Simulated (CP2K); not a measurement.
**CuO under changes of volume**

One of the cells (8.316 Å³/atom); the others are scaled copies at fixed shape and fractional positions:

```xyz
2
Lattice="2.5526 0.0000 0.0000 0.0000 2.5526 0.0000 0.0000 0.0000 2.5526" Properties=species:S:1:pos:R:3 pbc="T T T"
Cu    0.0000    0.0000    0.0000
O     1.2763    1.2763    1.2763
```

Measurements of this composition are mostly on another form, of space group No. 15.

```yaml
Program: CP2K 2026.2
Functional: PBE
Potentials_or_basis: POTENTIAL_UZH Cu GTH-PBE-q11, O GTH-PBE-q6; TZVP-MOLOPT-PBE-GTH basis
Density_cutoff: 8163 eV
k_mesh: 10 × 10 × 10
Occupations: fermi-dirac, width 0.05 eV
Spin: no spin polarisation
```

| volume (Å³/atom) | energy over the lowest point (meV/atom) | pressure (GPa) |
| --- | --- | --- |
| 7.817 | 153.84 | 43.7 |
| 7.983 | ? | ? |
| 8.149 | 78.33 | 29.9 |
| 8.316 | 50.61 | 24.0 |
| 8.482 | 28.69 | 18.7 |
| 8.648 | 11.99 | 13.9 |
| 8.815 | 0.00 | 9.6 |

Problem. What does the run at 7.983 Å³/atom give?

Solution. Energy over the lowest point 112.50 meV/atom; pressure 36.4 GPa.

Worked out: A Birch-Murnaghan fit of order 3 (a polynomial in V^(-2/3)) to the other rows has no minimum within the range. It gives 112.51 meV/atom at 7.983 Å³/atom, against the run's 112.50, and -dE/dV = 36.3 GPa, against 36.4.

Energies are extrapolated to zero smearing.

Caveats: the basis of atomic orbitals isn't converged, which shifts pressures, moduli and gaps; an odd number of electrons without spin polarisation forces a metal; a magnetic or distorted state may lie lower; the run has no spin polarisation.

Cost: 7 timed runs behind this (PBE single point; inputs of 2 atoms) took 84 s to 2 min of wall time each (median 1.7 min), on 2 threads of Arm Neoverse V2. Launch command: `OMP_NUM_THREADS=2 cp2k.psmp -i cuo_eos.inp -o cuo_eos.out`. The hosts were shared with other jobs, which can slow a run.
